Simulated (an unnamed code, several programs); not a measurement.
NaCl in the h-MgO structure, relaxed with r2SCAN in the unnamed code (plane waves, PAW): it is hexagonal, P6_3/mmc (No. 194); conventional cell a = 4.721 Å, c = 5.570 Å, 26.88 Å³ an atom. Na is surrounded by 5 Cl at 2.73–2.78 Å; Cl is surrounded by 5 Na at 2.73–2.78 Å. The cell was then scaled with its shape and fractional coordinates held, which makes it stiffer than a relaxed compression. The cell comes from a prototype generator: it can be a known phase or a hypothetical one. Spin polarisation is off.

```
V (Å³/atom)  E (meV/atom)
     25.265          7.44
     26.071          1.80
     26.877          0.00
     28.490          5.61
```

(1) Pass a cubic E = c₀ + c₁u + c₂u² + c₃u³, with u = V − 26.676 Å³, through these points.

(2) Where is the minimum, and what bulk modulus follows?

(3) Predict the energy and the pressure at the withheld volume, 27.684 Å³.

Answers

(1) c₀ = 0.12, c₁ = -1.122, c₂ = 2.621, c₃ = -0.1843 (meV and Å³).

(2) dE/du = 0 at u = +0.219, so V₀ = 26.90 Å³. B = V₀ d²E/dV² = 26.90 × (2c₂ + 6c₃u) = 26.90 × 5.000 = 134 meV/Å³, and 1 meV/Å³ is 0.16022 GPa: 22 GPa. A third-order Birch-Murnaghan fit to all five points gives 26.90 Å³ and 21 GPa.

(3) With u = +1.008: E ≈ 1.46 meV and P = −dE/dV ≈ -0.58 GPa. The run gives 1.44 meV and, from its stress, -0.57 GPa.

Timing: 5 of the runs behind this (r2SCAN single point; inputs of 4 atoms) took 3.4 to 4 s of wall time each (median 3.9 s), on 2 threads of Arm Neoverse V1. Launch command: `dft run input.yaml --threads 2 --pin off --max-ram 2764MiB --backend cpu --events-out ev --progress --plain --runs-dir out`. The hosts were shared, and the unnamed code was a development build.
